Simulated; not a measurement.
All numbers below come from DFT PBE, scalar-relativistic, plane waves, PAW. Settings: cutoff 420 eV, Γ-centred meshes spaced at most about 0.3 Å⁻¹, and about 0.25 Å⁻¹ or finer for metals (2π included), Gaussian smearing. Spin is collinear.

All energies are static (0 K, no zero-point motion).

Question: Order these relaxed structures of CrAuF3 by energy, lowest first, with the energy over the lowest of them.
1.
(parallel moments up to 2.9 μB)
```cif
data_structure
_symmetry_space_group_name_H-M 'Pm-3m'
_symmetry_Int_Tables_number 221
_cell_length_a 4.0767
_cell_length_b 4.0767
_cell_length_c 4.0767
_cell_angle_alpha 90.000
_cell_angle_beta 90.000
_cell_angle_gamma 90.000
_cell_volume 67.75
loop_
_atom_site_label
_atom_site_type_symbol
_atom_site_symmetry_multiplicity
_atom_site_Wyckoff_symbol
_atom_site_fract_x
_atom_site_fract_y
_atom_site_fract_z
_atom_site_occupancy
Cr1 Cr 1 a 0.00000 0.00000 0.00000 1
Au1 Au 1 b 0.50000 0.50000 0.50000 1
F1 F 3 d 0.50000 0.00000 0.00000 1
```

2.
(parallel moments up to 4.5 μB)
```cif
data_structure
_symmetry_space_group_name_H-M 'Pm-3m'
_symmetry_Int_Tables_number 221
_cell_length_a 4.4465
_cell_length_b 4.4465
_cell_length_c 4.4465
_cell_angle_alpha 90.000
_cell_angle_beta 90.000
_cell_angle_gamma 90.000
_cell_volume 87.91
loop_
_atom_site_label
_atom_site_type_symbol
_atom_site_symmetry_multiplicity
_atom_site_Wyckoff_symbol
_atom_site_fract_x
_atom_site_fract_y
_atom_site_fract_z
_atom_site_occupancy
Cr1 Cr 1 a 0.00000 0.00000 0.00000 1
Au1 Au 1 b 0.50000 0.50000 0.50000 1
F1 F 3 c 0.00000 0.50000 0.50000 1
```

3.
(parallel moments up to 2.7 μB, with smaller opposite ones on F)
```cif
data_structure
_symmetry_space_group_name_H-M 'P6/mmm'
_symmetry_Int_Tables_number 191
_cell_length_a 4.3049
_cell_length_b 4.3049
_cell_length_c 5.3297
_cell_angle_alpha 90.000
_cell_angle_beta 90.000
_cell_angle_gamma 120.000
_cell_volume 85.54
loop_
_atom_site_label
_atom_site_type_symbol
_atom_site_symmetry_multiplicity
_atom_site_Wyckoff_symbol
_atom_site_fract_x
_atom_site_fract_y
_atom_site_fract_z
_atom_site_occupancy
Cr1 Cr 1 b 0.00000 0.00000 0.50000 1
Au1 Au 1 a 0.00000 0.00000 0.00000 1
F1 F 3 g 0.50000 0.00000 0.50000 1
```

Answer: 1 (0 meV/atom), 3 (833 meV/atom), 2 (914 meV/atom). Forms: cell 1 cubic perovskite type, Pm-3m; cell 3 P6/mmm; cell 2 cubic perovskite type, Pm-3m. Counting F atoms around Au and Cr (those within 1.25 times the shortest such distance or 1.15 times the sum of covalent radii; the shortest distance is added where it is long for a bond): cell 1 has Cr 6, Au 12 from 2.9 Å; cell 3 has Cr 6, Au 12 from 3.4 Å; cell 2 has Cr 12 from 3.1 Å, Au 6. All come from invented guesses.

Spin–orbit coupling, which can matter for Au, is left out. In such compounds of Cr a zero gap at this level may well be an artefact, since no Hubbard U is applied. Another magnetic order may lie lower. Cells relaxed within their symmetry can be saddle points. Some types were kept out of the candidates beforehand, so the set may lack a known form.
